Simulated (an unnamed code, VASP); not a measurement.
One calculation of AlN, two programs

```
Al N
1.0
     3.12700    0.00000    0.00000
    -1.56350    2.70806    0.00000
     0.00000    0.00000   28.00000
Al N
1 1
Cartesian
  0.0000 1.8054 14.0715
  1.5635 0.9027 13.9285
```

Alike in both runs: task single point; functional PBE; dispersion D3(BJ); k mesh 9 × 9 × 1; occupations gaussian, width 0.02 eV; no spin polarisation.

|  | VASP | unnamed code |
| --- | --- | --- |
| version | VASP 6.6.1 | unnamed code |
| potentials or method | VASP PAW PBE potentials, release 64 (Al, N) | scalar-relativistic, plane waves, PAW |
| plane-wave cutoff (eV) | 520 | 420 |
| valence electrons in the cell | 8 | 8 |

```csv
,VASP,unnamed code,unnamed code less VASP
gap on the k mesh at the Fermi level (eV),2.73,2.73,+0.001
least direct gap on the mesh (eV),3.39,3.39,+0.001
rms of the force components (eV/Å),0.484,0.479,-0.0047
```

Atom by atom the forces differ by 0.005 eV/Å (rms over components).

Expect the measured gap to be larger: semilocal functionals such as PBE lack the derivative discontinuity.

How long it took:

- unnamed code: 3.2 s of wall time on 1 thread of an Arm Neoverse V1, started by `dft run input.yaml --threads 1 --pin off --max-ram 3072MiB --backend cpu --events-out ev --progress --plain --runs-dir out`.

Each run was timed once on a host shared with other jobs, which can slow it. A run may also have computed things that aren't shown. The unnamed code was a development build.
